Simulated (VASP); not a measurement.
# GaP: parallel tempering

GaP, F-43m (no. 216), 8 atoms in the cell. PBE, parallel tempering; PAW potentials Ga, P (PBE set).

Ensemble: parallel tempering; Temperatures (K): 500, 550, 605, 666; Steps between swap attempts: 5.

## Input

01/INCAR:
```
GGA = PE
PREC = Normal
ENCUT = 260
EDIFF = 1e-05
NELMIN = 4
NELM = 60
ALGO = Normal
LREAL = Auto
LASPH = .TRUE.
ISMEAR = 0
SIGMA = 0.05
ISYM = 0
LWAVE = .FALSE.
LCHARG = .FALSE.
IBRION = 0
NSW = 400
POTIM = 2.0
ISIF = 2
RANDOM_SEED = 740871 0 0
MDALGO = 1
ANDERSEN_PROB = 0.1
IMAGES = 4
LTEMPER = .TRUE.
NTEMPER = 5
TEBEG = 500
TEEND = 500
```

02/INCAR:
```
GGA = PE
PREC = Normal
ENCUT = 260
EDIFF = 1e-05
NELMIN = 4
NELM = 60
ALGO = Normal
LREAL = Auto
LASPH = .TRUE.
ISMEAR = 0
SIGMA = 0.05
ISYM = 0
LWAVE = .FALSE.
LCHARG = .FALSE.
IBRION = 0
NSW = 400
POTIM = 2.0
ISIF = 2
RANDOM_SEED = 740872 0 0
MDALGO = 1
ANDERSEN_PROB = 0.1
IMAGES = 4
LTEMPER = .TRUE.
NTEMPER = 5
TEBEG = 550
TEEND = 550
```

03/INCAR:
```
GGA = PE
PREC = Normal
ENCUT = 260
EDIFF = 1e-05
NELMIN = 4
NELM = 60
ALGO = Normal
LREAL = Auto
LASPH = .TRUE.
ISMEAR = 0
SIGMA = 0.05
ISYM = 0
LWAVE = .FALSE.
LCHARG = .FALSE.
IBRION = 0
NSW = 400
POTIM = 2.0
ISIF = 2
RANDOM_SEED = 740873 0 0
MDALGO = 1
ANDERSEN_PROB = 0.1
IMAGES = 4
LTEMPER = .TRUE.
NTEMPER = 5
TEBEG = 605
TEEND = 605
```

04/INCAR:
```
GGA = PE
PREC = Normal
ENCUT = 260
EDIFF = 1e-05
NELMIN = 4
NELM = 60
ALGO = Normal
LREAL = Auto
LASPH = .TRUE.
ISMEAR = 0
SIGMA = 0.05
ISYM = 0
LWAVE = .FALSE.
LCHARG = .FALSE.
IBRION = 0
NSW = 400
POTIM = 2.0
ISIF = 2
RANDOM_SEED = 740874 0 0
MDALGO = 1
ANDERSEN_PROB = 0.1
IMAGES = 4
LTEMPER = .TRUE.
NTEMPER = 5
TEBEG = 666
TEEND = 666
```

INCAR:
```
SYSTEM = GaP
GGA = PE
PREC = Normal
ENCUT = 260
EDIFF = 1E-5
NELMIN = 4
NELM = 60
ALGO = Normal
LREAL = Auto
LASPH = .TRUE.
ISMEAR = 0
SIGMA = 0.05
ISYM = 0
LWAVE = .FALSE.
LCHARG = .FALSE.
IBRION = 0
NSW = 400
POTIM = 2.0
ISIF = 2
RANDOM_SEED = 740871 0 0
MDALGO = 1
ANDERSEN_PROB = 0.1
IMAGES = 4
LTEMPER = .TRUE.
NTEMPER = 5
TEBEG = 500
TEEND = 500
```

KPOINTS:
```
k-points
0
Monkhorst-Pack
  2 2 2
```

01/POSCAR:
```
GaP
1.0
    5.4505000000      0.0000000000      0.0000000000
    0.0000000000      5.4505000000      0.0000000000
    0.0000000000      0.0000000000      5.4505000000
Ga P
4 4
Direct
    0.0000000000      0.0000000000      0.0000000000
    0.0000000000      0.5000000000      0.5000000000
    0.5000000000      0.0000000000      0.5000000000
    0.5000000000      0.5000000000      0.0000000000
    0.2500000000      0.2500000000      0.2500000000
    0.2500000000      0.7500000000      0.7500000000
    0.7500000000      0.2500000000      0.7500000000
    0.7500000000      0.7500000000      0.2500000000
```

02/POSCAR:
```
GaP
1.0
    5.4505000000      0.0000000000      0.0000000000
    0.0000000000      5.4505000000      0.0000000000
    0.0000000000      0.0000000000      5.4505000000
Ga P
4 4
Direct
    0.0000000000      0.0000000000      0.0000000000
    0.0000000000      0.5000000000      0.5000000000
    0.5000000000      0.0000000000      0.5000000000
    0.5000000000      0.5000000000      0.0000000000
    0.2500000000      0.2500000000      0.2500000000
    0.2500000000      0.7500000000      0.7500000000
    0.7500000000      0.2500000000      0.7500000000
    0.7500000000      0.7500000000      0.2500000000
```

03/POSCAR:
```
GaP
1.0
    5.4505000000      0.0000000000      0.0000000000
    0.0000000000      5.4505000000      0.0000000000
    0.0000000000      0.0000000000      5.4505000000
Ga P
4 4
Direct
    0.0000000000      0.0000000000      0.0000000000
    0.0000000000      0.5000000000      0.5000000000
    0.5000000000      0.0000000000      0.5000000000
    0.5000000000      0.5000000000      0.0000000000
    0.2500000000      0.2500000000      0.2500000000
    0.2500000000      0.7500000000      0.7500000000
    0.7500000000      0.2500000000      0.7500000000
    0.7500000000      0.7500000000      0.2500000000
```

04/POSCAR:
```
GaP
1.0
    5.4505000000      0.0000000000      0.0000000000
    0.0000000000      5.4505000000      0.0000000000
    0.0000000000      0.0000000000      5.4505000000
Ga P
4 4
Direct
    0.0000000000      0.0000000000      0.0000000000
    0.0000000000      0.5000000000      0.5000000000
    0.5000000000      0.0000000000      0.5000000000
    0.5000000000      0.5000000000      0.0000000000
    0.2500000000      0.2500000000      0.2500000000
    0.2500000000      0.7500000000      0.7500000000
    0.7500000000      0.2500000000      0.7500000000
    0.7500000000      0.7500000000      0.2500000000
```

Commands:
```
cat potpaw_PBE.64/Ga/POTCAR potpaw_PBE.64/P/POTCAR > POTCAR
mpirun -np 4 vasp_std > vasp.out
```

## Result

Mean potential energy by target temperature, over all images (they swap their temperatures):

| Target temperature (K) | Mean potential energy (eV/atom) |
|---|---|
| 500 | -4.4097 |
| 550 | -4.4067 |
| 605 | -4.4001 |
| 666 | -4.3941 |

01/OSZICAR:
```
N       E                     dE             d eps       ncg     rms          rms(c)
DAV:   1     0.796236607028E+02    0.79624E+02   -0.84672E+03   168   0.746E+02
DAV:   2    -0.304028894351E+02   -0.11003E+03   -0.10334E+03   228   0.150E+02
DAV:   3    -0.369282634657E+02   -0.65254E+01   -0.64375E+01   216   0.378E+01
DAV:   4    -0.370471434678E+02   -0.11888E+00   -0.11872E+00   201   0.567E+00
DAV:   5    -0.370500856024E+02   -0.29421E-02   -0.29420E-02   206   0.802E-01    0.107E+01
DAV:   6    -0.360053029491E+02    0.10448E+01   -0.18587E+00   203   0.538E+00    0.682E+00
DAV:   7    -0.358131451131E+02    0.19216E+00   -0.87922E-01   240   0.380E+00    0.225E+00
DAV:   8    -0.358057828022E+02    0.73623E-02   -0.89481E-02   201   0.137E+00    0.286E-01
DAV:   9    -0.358066075708E+02   -0.82477E-03   -0.50803E-03   198   0.389E-01    0.119E-01
DAV:  10    -0.358071916610E+02   -0.58409E-03   -0.72646E-04   193   0.152E-01    0.344E-02
DAV:  11    -0.358072463938E+02   -0.54733E-04   -0.16538E-04   224   0.596E-02    0.352E-02
DAV:  12    -0.358072469872E+02   -0.59340E-06   -0.17048E-05   114   0.220E-02
[... left out ...]
    399 T=   399. E= -.35085720E+02 F= -.35446731E+02 E0= -.35446731E+02  EK= 0.36101E+00 SP= 0.00E+00 SK= 0.00E+00
[... last step whole ...]
       N       E                     dE             d eps       ncg     rms          rms(c)
DAV:   1    -0.354472231810E+02   -0.48673E-03   -0.26517E-01   168   0.261E+00    0.248E-01
DAV:   2    -0.354488851362E+02   -0.16620E-02   -0.18074E-02   208   0.698E-01    0.916E-02
DAV:   3    -0.354488084162E+02    0.76720E-04   -0.31723E-04   211   0.111E-01    0.645E-02
DAV:   4    -0.354487702082E+02    0.38208E-04   -0.22905E-04   208   0.770E-02    0.216E-02
DAV:   5    -0.354487733182E+02   -0.31100E-05   -0.45969E-05   208   0.359E-02
    400 T=   418. E= -.35070157E+02 F= -.35448773E+02 E0= -.35448773E+02  EK= 0.37862E+00 SP= 0.00E+00 SK= 0.00E+00
```

Limits: 800 fs of 8 atoms are too short for converged averages; the cell is only 5.5 Å across, so each atom moves in step with near copies of itself.

VASP 6.6.1 took 1182 s on 4 cores (AMD EPYC 9R45 (Zen 5)), a shared host.
